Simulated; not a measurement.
**Tl3SbS3: settings compared**

input.yaml:

```yaml
crystal:
  lattice:
    - [6.114845, 0.0, 0.0]
    - [-1.672137, 5.881771, 0.0]
    - [-1.672137, -2.213772, 5.449265]
  atoms:
    - { symbol: Tl, position: [0.9957, 0.9957, 0.6088] }
    - { symbol: Tl, position: [0.6088, 0.9957, 0.9957] }
    - { symbol: Tl, position: [0.9957, 0.6088, 0.9957] }
    - { symbol: Sb, position: [0.4458, 0.4458, 0.4458] }
    - { symbol: S, position: [0.431, 0.431, 0.067] }
    - { symbol: S, position: [0.067, 0.431, 0.431] }
    - { symbol: S, position: [0.431, 0.067, 0.431] }
  symmetry: { tolerance: 0.0003 }
kpoints:
  mp_grid: { grid: [4, 4, 4], shift: [0, 0, 0] }
magnetization:
  spin_polarized: false
scf:
  occupations: { method: fermi_dirac, width: 0.0116 }
hamiltonian:
  pseudopotentials: { kind: paw }
  xc: pbe
basis:
  ecutwfc: 420
output:
  forces: true
  stress: true
  eigenvalues: true
```

Launch command:

```bash
dft run input.yaml --threads 1 --pin off --max-ram 2560MiB --backend cpu --events-out ev --progress --plain --runs-dir out
```

Origin of the cell: a known structure type with other elements, at an estimated volume, so it need not be a known compound.

Output of this run (shortened):

```
SCF iter   1: F=—  HF=-43524.774950 eV  Δρ=1.32e-3  dr2=3.33e-3
SCF iter   2: F=—  HF=-43524.773128 eV  Δρ=6.81e-4  dr2=8.03e-4  defer=27
SCF iter   3: F=—  HF=-43524.773520 eV  Δρ=2.45e-4  dr2=1.10e-4  defer=14
SCF iter   4: F=—  HF=-43524.773607 eV  Δρ=8.14e-5  dr2=1.47e-5  defer=14
SCF iter   5: F=—  HF=-43524.773533 eV  Δρ=1.95e-5  dr2=1.04e-6  defer=14
SCF iter   6: F=-43524.773533 eV  HF=-43524.773533 eV  Δρ=4.83e-6  dr2=6.25e-8
SCF 1 converged in 6 iterations: F = -43524.773533 eV  dr2 = 6.25e-8
SCF converged after 6 iterations
Free energy (F): -43524.773533 eV
Harris-Foulkes:  -43524.773533 eV  (|F-HF|=2.87e-8)
Internal energy: -43524.773533 eV  (E = F + TS)
E sigma→0 (E₀):  -43524.773533 eV
Fermi energy:    7.495441 eV
--- Per-component energies (eV) ---
  E_band       = -268.298708
  E_kinetic    = 1528.728350
  E_local      = -5255.064176  (includes V_loc(G=0)·N_el)
  E_nonlocal   = 1404.403260
  E_hartree    = 2082.191901
  E_xc         = -1124.651194
  E_vxc        = -787.427697  (∫ρ·V_xc dr)
  E_paw        = -36866.150461  (= ΣΔE_a)
  E_vpaw       = -1323.320679  (= ΣTr[D̂ρ^β])
  E_aug_tail   = 0.000103  (compensation charges beyond the density's cutoff)
  E_ewald      = -5294.231316
  E_smearing   = -0.000000  (= −TS)
  Σ components = -43524.773533   (vs F -43524.773533, Δ=0.00e0)
--- Forces (eV/Å), atoms counted from 1 ---
  atom   1  Tl     0.067402     0.089235     0.013000
  atom   2  Tl    -0.039153     0.058942     0.087566
  atom   3  Tl     0.067402    -0.021542     0.087566
  atom   4  Sb     1.384680     1.833200     2.723443
  atom   5  S      0.602721     0.797954    -2.504689
  atom   6  S     -2.685765    -0.136935    -0.203433
  atom   7  S      0.602721    -2.620842    -0.203434
  max |Σ_I F_I| component: 1.79e-5 eV/Å
--- Stress (GPa, compression-positive) ---
        6.249837      -0.619015      -0.919623
       -0.619015       5.897876      -1.217504
       -0.919623      -1.217504       4.908650
  P = ⅓ Tr σ = 5.6855 GPa (56.855 kbar)
```

The same input was run again with these changes:

1. `kpoints.mp_grid.shift` [0, 0, 0] → [0.5, 0.5, 0.5]
2. `kpoints.mp_grid.grid` [4, 4, 4] → [5, 5, 5]; `scf.mixing.algorithm` default → broyden; `scf.mixing.beta` default → 0.2
3. `kpoints.mp_grid.grid` [4, 4, 4] → [2, 2, 2]; `scf.lower_state_search` default → "off"; `basis.ecutrho_ratio` default → 9
4. `kpoints.mp_grid.shift` [0, 0, 0] → [0.5, 0.5, 0.5]

```csv
run,end,SCF iterations,P (GPa),max force component (eV/Å),gap on mesh (eV),moment (μB),ΔE(σ→0) (meV/atom)
base,converged,6,5.69,2.723,0.83,–,0
1,converged,6,5.70,2.722,1.08,–,0.70
2,converged,10,5.69,2.723,0.89,–,0.32
3,converged,7,5.85,2.761,0.79,–,8.90
4,converged,6,5.70,2.722,1.08,–,0.70
```

Energies are compared only where functional, datasets, charge and starting cell are the same.

Not properties of the system: run 3 (too coarse or loose: `kpoints.mp_grid.grid` = [2, 2, 2]).

Caveats of the base run: no spin-orbit coupling, though heavy elements are present.

The base run took 8.9 s on 1 thread of Arm Neoverse V1 (shared host), peak memory 0.41 GiB, from the program's own first density.
